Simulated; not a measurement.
# Charge transition levels of Sb started on an Al site in zincblende AlN

Supercell of 64 atoms (a = 8.755 Å, b = 8.755 Å, c = 8.755 Å, α = 90.00°, β = 90.00°, γ = 90.00°), the single k point (¼, ¼, ¼) without its symmetry partners, the program with PAW and plane waves, without spin–orbit coupling. Each charge state was relaxed with PBEsol; other functionals are single points on PBEsol atoms; where several starts ran, each row takes the lowest. The valence top and gap of the host come from its small cell on a dense mesh, with the band extrema sought between the mesh points, lined up by the mean potential. Energies hold the monopole and alignment terms (assumed dielectric constant 8.5) and put the Fermi level at the host's valence top.

PBEsol (host gap 3.19 eV):

```csv
charge,energy less that of q = +2 (eV),moment (μB),nearest atoms to the placed atom or the middle of the vacant sites (Å)
+2,0.000,0 (no spin),"N 1.99, N 1.99, N 1.99, N 1.99"
+1,2.444,1.0,"N 2.06, N 2.07, N 2.07, N 2.07"
0,4.939,0 (no spin),"N 2.12, N 2.12, N 2.12, N 2.16"
−1*,8.865,1.0,"N 2.17, N 2.18, N 2.21, N 2.24"
```

(1) Where do the PBEsol transition levels lie? A level (q/q′) is [E(q′) − E(q)]/(q − q′).

HSE06 (host gap 4.55 eV):

| charge | energy less that of q = +2 (eV) | moment (μB) | nearest atoms to the placed atom or the middle of the vacant sites (Å) |
| --- | --- | --- | --- |
| +2 | 0.000 | 0 (no spin) | N 1.99, N 1.99, N 1.99, N 1.99 |
| +1 | 3.422 | 1.0 | N 2.06, N 2.07, N 2.07, N 2.07 |
| 0 | 6.932 | 0 (no spin) | N 2.12, N 2.12, N 2.12, N 2.16 |
| −1 | 11.875 | 1.0 | N 2.17, N 2.18, N 2.21, N 2.24 |

(2) Where do the HSE06 transition levels lie? A level (q/q′) is [E(q′) − E(q)]/(q − q′).

(3) By HSE06 the formation energies against the elements at the valence top are 0.30 eV (q = +2), 3.72 eV (q = +1), 7.23 eV (q = 0), 12.16 eV (q = −1). Which of these states is stable with the Fermi level 3.41 eV above the valence top?

* the charge sits partly or wholly in a band of the host, so this cell can't place a level with this state, and a match or miss with it says little.

A level within a few tenths of an eV of an edge may be shallow, or near the edge only because that functional's gap is too small. A cell of this size at one k point can't place a shallow carrier.

Semilocal functionals tend to spread a hole or an electron that a hybrid traps, and a hybrid on PBEsol atoms lacks the distortion that traps it.

Each state relaxed from few starts and may have missed a lower structure; the structure can change with the charge, also beyond the atoms listed.

The alignment term reaches 0.47 eV here, and the levels are uncertain by a good part of that.

By PBEsol the host's top filled band at this k point lies 0.08 eV below the valence top and its lowest empty band 0.85 eV above the conduction edge. A charge in those bands shifts the levels by as much, and the point-charge term doesn't apply to it.

A level outside the gap means that one of its two charge states isn't stable for a Fermi level in the gap, in this cell.

Results:

(1) Among the charges computed, from the valence top: (+2/+1) at 2.44 eV; (+1/0) at 2.49 eV; (0/−1) at 3.93 eV (with a starred state), above the gap.

(2) Among the charges computed, from the valence top: (+2/+1) at 3.42 eV; (+1/0) at 3.51 eV; (0/−1) at 4.94 eV, above the gap.

(3) E(q) + q·E_F gives 7.12 eV (q = +2), 7.13 eV (q = +1), 7.23 eV (q = 0), 8.75 eV (q = −1), so q = +2 (charges beyond the list could lie lower).

Antimony on the aluminium site behaves as a deep double donor: both functionals put (+2/+1) and (+1/0) high in the gap, yet well below the conduction edge, so it should be a poor source of free electrons. Formally, q = +2 is Sb(V) with an empty 5s shell, and the neutral state is Sb(III) with a 5s pair. The added electrons probably enter an Sb 5s–N 2p antibonding state, which would explain why the shortest Sb–N distance grows from 1.99 to 2.12 Å between these two states.

This relaxation offsets much of the repulsion between the two electrons, leaving the donor levels at 3.42 and 3.51 eV in HSE06. The intermediate Sb(IV) state thus has only a narrow window, too narrow to rule out disproportionation, a familiar tendency of antimony. Likewise, the preference for q = +2 at the chosen Fermi level is practically a tie with q = +1. Whether antimony would choose this site over the nitrogen site remains open.

Wall time of the runs, where recorded: PBEsol single point (5 runs), 0.7 to 13 s each on 7 to 8 threads, plus one NVIDIA GB300 GPU for 2 of the runs; PBEsol relaxation (4 runs, 64 atoms), 4.5 to 84 s each on 7 to 8 threads, plus one NVIDIA GB200 GPU for 2 of the runs; HSE06 single point (9 runs), 7.7 s to 3.8 min each on 7 to 8 threads, plus one NVIDIA GB200 or GB300 GPU for 4 of the runs. They ran on 7 to 8 threads of Arm Neoverse V2 (where recorded), plus one NVIDIA GB200 or GB300 GPU for 8 of the runs. Launch command of the longest: `dft run in.yaml --threads 7 --pin off --max-ram 13300MiB --runs-dir r --events-out ev --progress --plain`. The times give a sense of scale, and aren't a controlled comparison. Some machines were shared, and the program was a development build.
